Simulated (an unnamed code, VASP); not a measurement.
# Cu3I in VASP and in the unnamed code

File INCAR:

```
SYSTEM = Cu3I
ALGO     = Fast           ! electronic algorithm
EDIFF    = 1E-6           ! SCF threshold, eV
ENCUT    = 520            ! plane-wave cutoff, eV
GGA      = PE             ! functional
ISIF     = 2              ! what is computed and relaxed
ISMEAR   = -5             ! smearing method
LASPH    = .True.         ! aspherical terms in the spheres
LCHARG   = .True.         ! write CHGCAR
LELF     = .True.         ! ELF
LREAL    = .False.        ! projectors in reciprocal space
LVHAR    = .True.       
LWAVE    = .False.        ! write WAVECAR
NBANDS   = 28             ! bands
NELM     = 80             ! most SCF steps
PREC     = Accurate       ! precision mode
SIGMA    = 0.1            ! smearing width, eV
```

KPOINTS

```
k-points
0
Gamma
  4 4 4
  0 0 0
```

POSCAR

```
Cu3I
1.0
    4.1924030000      0.0000000000      0.0000000000
    0.0000000000      4.1924030000      0.0000000000
    0.0000000000      0.0000000000      4.1924030000
I Cu
1 3
Direct
    0.0000000000      0.0000000000      0.0000000000
    0.0000000000      0.5000000000      0.5000000000
    0.5000000000      0.0000000000      0.5000000000
    0.5000000000      0.5000000000      0.0000000000
```

Input for the unnamed code:

```yaml
crystal:
  lattice:
    - [4.192403, 0.0, 0.0]
    - [0.0, 4.192403, 0.0]
    - [0.0, 0.0, 4.192403]
  atoms:
    - { symbol: I, position: [0.0, 0.0, 0.0] }
    - { symbol: Cu, position: [0.0, 0.5, 0.5] }
    - { symbol: Cu, position: [0.5, 0.0, 0.5] }
    - { symbol: Cu, position: [0.5, 0.5, 0.0] }
  symmetry: { tolerance: 0.0003 }
kpoints:
  mp_grid: { grid: [4, 4, 4], shift: [0, 0, 0] }
magnetization:
  spin_polarized: false
scf:
  occupations: { method: tetrahedron }
hamiltonian:
  pseudopotentials: { kind: paw }
  xc: pbe
basis:
  ecutwfc: 420
output:
  forces: true
  stress: true
  eigenvalues: true
  write_density: true
  write_potential: true
  elf: true
  volumetric_format: npy
```

The cell was built by a generator and needn't be a form met in nature.

Alike in both runs: task single point; functional PBE; k mesh 4 × 4 × 4; occupations tetrahedron; no spin polarisation.

|  | VASP | unnamed code |
| --- | --- | --- |
| version | VASP 6.6.1 | unnamed code |
| potentials or method | VASP PAW PBE potentials, release 64 (I, Cu) | PAW plane waves |
| plane-wave cutoff (eV) | 520 | 420 |
| valence electrons in the cell | 40 | 74 |

The unnamed code gave:

| Quantity | Value |
| --- | --- |
| gap on the k mesh at the Fermi level (eV) | 0.10 |
| pressure (GPa) | -5.5 |

Problem. Which values does VASP return?

Solution. gap on the k mesh at the Fermi level (eV): 0.10; pressure (GPa): -5.1.

With one functional, cell and mesh, what is left measures potentials, basis and numerics. The two sets of potentials don't hold the same shells in valence. The unnamed code warned: «band_table_not_solved_further».

Caveats: spin-orbit coupling is left out, which moves the levels of the heavy elements. PBE gaps usually lie below the measured ones, often by a third to a half. A k mesh can miss the band edges.
